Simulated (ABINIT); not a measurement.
GaF:

```
Ga F
1.0
     3.16723    0.00000    0.00000
     0.00000    3.16723    0.00000
     0.00000    0.00000    3.16026
Ga F
1 1
Direct
  0.00000 0.00000 0.00000
  0.50000 0.50000 0.50000
```

The cell was built by a generator and needn't be a form met in nature.

The cell isn't the ideal one: cell taken from the last step of an earlier PBE relaxation by this program, which needn't have reached its minimum.

Base run:

| Property | Result |
| --- | --- |
| Program | ABINIT 10.8.3 (patched build) |
| Functional | LDA |
| Potentials or basis | JTH PAW LDA v2.0 |
| Cutoff | 626 eV |
| k mesh | 9 × 9 × 7 |
| Occupations | fermi-dirac, width 0.05 eV |
| Spin | no spin polarisation |

Its results: band gap on the k mesh 1.34 eV, indirect (least direct gap 1.78 eV); pressure -6.6 GPa.

Problem. The run is repeated on the same cell with these changes: functional from LDA to PBE; potentials or basis from JTH PAW LDA v2.0 to JTH PAW PBE v2.0. What comes out?

Solution. Band gap on the k mesh 1.32 eV, indirect (least direct gap 1.82 eV); pressure -0.2 GPa.

Caveats: an odd mesh through Γ misses points on the zone boundary, where band edges often lie.

Wall times with 2 atoms in the input: LDA single point, 19 s; PBE single point, 20 s. They ran on one thread of Arm Neoverse V2. Launch command: `abinit run.abi > log 2>&1`. The times give a sense of scale, and aren't a controlled comparison. The hosts were shared, so the times are rough.
